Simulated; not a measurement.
Level of theory: DFT PBE, scalar-relativistic, plane waves, PAW. Settings: cutoff 420 eV, Γ-centred meshes spaced at most about 0.3 Å⁻¹, and about 0.25 Å⁻¹ or finer for metals (2π included), Gaussian smearing. No spin polarisation in the final relaxations.

Temperature and zero-point effects are left out. All come from trial cells, and lower structures may exist.

Problem. Order these relaxed structures of La2AlF by energy, lowest first, with the energy over the lowest of them.
1.

```
La Al F
1.0
    -2.22419    2.22419    5.90530
     2.22419   -2.22419    5.90530
     2.22419    2.22419   -5.90530
La Al F
2 1 1
Cartesian
  0.0000 0.0000 2.2397
  0.0000 0.0000 9.5709
  0.0000 0.0000 5.9053
  0.0000 0.0000 0.0000
```

2.

```
La Al F
1.0
     3.38471    0.00000    0.00000
     0.00000    3.38471    0.00000
     0.00000    0.00000    8.00458
La Al F
2 1 1
Direct
  0.50000 0.50000 0.23801
  0.50000 0.50000 0.76199
  0.00000 0.00000 0.50000
  0.00000 0.00000 0.00000
```

3.

```
La Al F
1.0
     4.25830    0.00000    0.00000
     0.00000    4.25830    0.00000
     0.00000    0.00000    5.97313
La Al F
2 1 1
Direct
  0.00000 0.00000 0.50000
  0.50000 0.50000 0.00000
  0.00000 0.00000 0.00000
  0.50000 0.50000 0.50000
```

4.

```
La Al F
1.0
     3.73294    0.00000    0.00000
    -1.86647    3.23282    0.00000
     0.00000    0.00000    8.10135
La Al F
2 1 1
Direct
  0.33333 0.66667 0.71884
  0.66667 0.33333 0.28116
  0.00000 0.00000 0.00000
  0.00000 0.00000 0.50000
```

Solution. 4 (0 meV/atom), 2 (46 meV/atom), 3 (114 meV/atom), 1 (374 meV/atom). Forms: 4 P-3m1; 2 P4/mmm; 3 P4/mmm; 1 I4/mmm. Counting Al or La atoms around F (for each partner element, those within 1.25 times its shortest distance or 1.15 times the sum of covalent radii, where it is the nearest in units of that sum or under 1.3): cell 4 has F 6; cell 2 has F 8; cell 3 has F 6; cell 1 has F 2.

Cells relaxed within their symmetry can be saddle points. Some candidate types were left out of the draw beforehand, so a known form may be missing.

Time and hardware: 4 of the runs behind this (PBE cell relaxation; inputs of 4 atoms) took 78 s to 2.4 min of wall time each, on one thread of Intel Xeon at 2.7 GHz. Launch command: `dft run input.yaml --threads 1 --pin off --max-ram 2560MiB --backend cpu --events-out ev --progress --plain --runs-dir out`. The hosts were shared, and the program was a development build.
